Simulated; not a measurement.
Level of theory: DFT PBE, scalar-relativistic, plane waves, PAW. Settings: cutoff 420 eV, Γ-centred meshes spaced at most about 0.3 Å⁻¹, and about 0.25 Å⁻¹ or finer for metals (2π included), Gaussian smearing. Collinear spin in cells that started with moments and kept them past the coarse steps, no spin elsewhere.

All energies are static (0 K, no zero-point motion). All come from trial cells, and lower structures may exist.

Question: Order these relaxed structures of CoW₃ by energy, lowest first, with the energy over the lowest of them.
A.

```xyz
4
Lattice="2.6844 0.0000 0.0000 0.0000 2.6844 0.0000 0.0000 0.0000 8.2072" Properties=species:S:1:pos:R:3 pbc="T T T"
Co    0.0000    0.0000    0.0000
W     1.3422    1.3422    1.8159
W     0.0000    0.0000    4.1036
W     1.3422    1.3422    6.3913
```

B.

```xyz
4
Lattice="4.3230 0.0000 0.0000 0.0000 4.3230 0.0000 0.0000 0.0000 3.2053" Properties=species:S:1:pos:R:3 pbc="T T T"
Co    0.0000    0.0000    0.0000
W     2.1615    0.0000    1.6026
W     0.0000    2.1615    1.6026
W     2.1615    2.1615    0.0000
```

Answer: A (0 meV/atom), B (34 meV/atom). Forms: A Co and W ordered on fcc sites, P4/mmm, no spin; B Co and W ordered on bcc sites, P4/mmm, moments up to 1.4 μB. Counting all near atoms (those within 1.25 times the shortest distance at each site; a plus sign parts nearer from farther groups; a slash parts the counts of unlike sites): A has Co 12, W 4+8/8+4; B has Co 8+6, W 8+6. Even the lowest lies +0.17 eV/atom against the elements.

Spin–orbit coupling, which can matter for W, is left out. The magnetic state reached may not be the lowest. Trial moments died out on the coarse mesh in P4/mmm; another magnetic start might hold. Cells relaxed within their symmetry can be saddle points. Some structure types and database cells were kept out of the candidates from the start, so a known form may be missing.

Wall-clock times with 4 atoms in the input, where recorded: PBE single point, 3.9 s; PBE cell relaxation (2 runs), 53 s to 2 min each. They ran on one thread of AMD EPYC 9R45 (Zen 5). Launch command: `dft run input.yaml --threads 1 --pin off --max-ram 2560MiB --backend cpu --events-out ev --progress --plain --runs-dir out`. Each time covers all that its run computed. The hosts were shared, so the times are rough. The program was a development build.
